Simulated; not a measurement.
**Relaxing lithium (A15)**

All numbers below come from DFT, RPBE, plane waves (420 eV) with PAW, scalar-relativistic. The PAW files were generated under PBE, with cores re-solved for the functional.

k-point mesh 5×5×5, Fermi-Dirac smearing 0.1 eV, no spin polarisation. Cell and atoms relax.

Starting structure:

```
CELL_PARAMETERS angstrom
5.57067 0.00000 0.00000
0.00000 5.57067 0.00000
0.00000 0.00000 5.57067
ATOMIC_POSITIONS crystal
Li 0.00000 0.00000 0.00000
Li 0.50000 0.50000 0.50000
Li 0.25000 0.00000 0.50000
Li 0.75000 0.00000 0.50000
Li 0.50000 0.25000 0.00000
Li 0.50000 0.75000 0.00000
Li 0.00000 0.50000 0.25000
Li 0.00000 0.50000 0.75000
```

Problem. What cell does the relaxation end in?

Solution. Pm-3n with a = 5.528 Å; 21.11 Å³ per atom against 21.61 at the start (-2.3 %).

Problem. How much energy does the relaxation gain?

Solution. 0.5 meV per atom.

Path of the relaxation (the plane waves are chosen anew near the end, which can shift the energy a little):

```tsv
step	E − E(final) (meV/atom)	V (Å³/atom)	P (GPa)	max force (eV/Å)
0	0.45	21.609	-0.29	0.000
1	0.05	21.290	-0.10	0.000
2	-0.01	21.112	0.00	0.000
3	0.00	21.112	0.00	0.000
```

Timing: the RPBE relaxation behind this (8 atoms in its input) took 12 s on 4 threads of Intel Xeon Platinum 8259CL (Skylake/Cascade Lake), with a peak memory of 0.48 GiB. The command was `dft run input.yaml --threads 4 --pin off --max-ram 8192MiB --backend cpu --events-out ev --progress --plain --runs-dir out`. The host was shared, so the time is rough. The program was a development build.
